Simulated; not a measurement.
Two structures of InSb were relaxed with r2SCAN in a PAW code, without spin polarisation or spin-orbit coupling; one or both may be hypothetical. The rocksalt (Fm-3m) cell is metallic, which makes its energy uncertain on these meshes, by up to tens of meV an atom.

- 4H polytype (P6_3mc): space group P6_3mc (No. 186), hexagonal; a = 4.631 Å, c = 15.179 Å in the conventional setting, 35.24 Å³ an atom. Around In lie 4 Sb at 2.83–2.84 Å; around In lie 4 Sb at 2.84–2.85 Å; around Sb lie 4 In at 2.83–2.84 Å; around Sb lie 4 In at 2.84–2.85 Å.
- rocksalt (Fm-3m): space group Fm-3m (No. 225), cubic; conventional cell a = 6.084 Å, 28.16 Å³ an atom. In has 6 Sb at 3.04 Å; Sb has 6 In at 3.04 Å.

The second lies 187 meV an atom above the first.

Which of the two does pressure favour?
The denser one, rocksalt (Fm-3m): its volume is smaller by 35.24 − 28.16 = 7.08 Å³ an atom (20.1 %), so its enthalpy H = E + PV rises more slowly.

Estimate the pressure at which their enthalpies meet, taking both as rigid.
P ≈ ΔE/ΔV = 187 meV/7.08 Å³ = 26.4 meV/Å³, and 1 meV/Å³ is 0.16022 GPa: P ≈ 4.2 GPa. It is an estimate: the open phase usually compresses more, which shrinks ΔV and raises the pressure, and barriers, vibrations and other phases are left out.

What does the energy difference amount to in temperature?
ΔE/k_B = 187/0.08617 = 2170 K, or 7.2 times k_B T at 300 K (a scale, not a transition temperature); as a molar quantity, 18.0 kJ per mole of atoms.

Cost: 8 timed runs behind this (inputs of 2 to 8 atoms) took 3.1 to 68 s of wall time each (median 17 s), on 2 threads of AMD EPYC 7R13 (Zen 3), where recorded. Among them: r2SCAN single point (2 runs), 6.6 to 21 s each; r2SCAN relaxation (2 runs), 13 to 68 s each. This isn't a like-for-like benchmark. Some hosts were shared, and the program was a development build.
